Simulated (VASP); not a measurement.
A run of VASP 6.6.1 is set up as follows.

The input INCAR:

```
  PREC = Accurate
  ENCUT = 520
  EDIFF = 1E-6
  ISMEAR = 0
  SIGMA = 0.1
  LREAL = False
  LASPH = True
  NELM = 100
  ALGO = Fast
  ISIF = 2
  LWAVE = False
  LCHARG = False
  GGA = PE
  NBANDS = 26
```

KPOINTS

```
Automatic mesh
0
Gamma
  9 9 12
```

File POSCAR:

```
SiS5
1.0
    6.5609586703      0.0000000000      0.0000000000
   -3.2804793351      5.6819568816      0.0000000000
    0.0000000000      0.0000000000      3.1754799330
Si S
1 5
Direct
    0.0000000000      0.0000000000      0.0000000000
    0.3333333333      0.6666666667      0.0000000000
    0.6666666667      0.3333333333      0.0000000000
    0.5000000000      0.0000000000      0.5000000000
    0.5000000000      0.5000000000      0.5000000000
    0.0000000000      0.5000000000      0.5000000000
```

Potentials or basis: VASP PAW PBE potentials, release 64 (Si, S).

The run is started by

```bash
$ cat potpaw_PBE.64/Si/POTCAR potpaw_PBE.64/S/POTCAR > POTCAR
$ mpirun -np 1 vasp_std > vasp.out
```

Problem. Estimate the band gap on the k mesh.

Solution. None (metal or under the smearing width).

Problem. What does it give for the pressure?

Solution. -0.1 GPa.

Cost: the PBE single point behind this (6 atoms in its input) took 4.5 min (wall time) on one MPI rank of Intel Xeon Platinum 8259CL (Skylake/Cascade Lake). The host was shared with other jobs, which can slow a run.
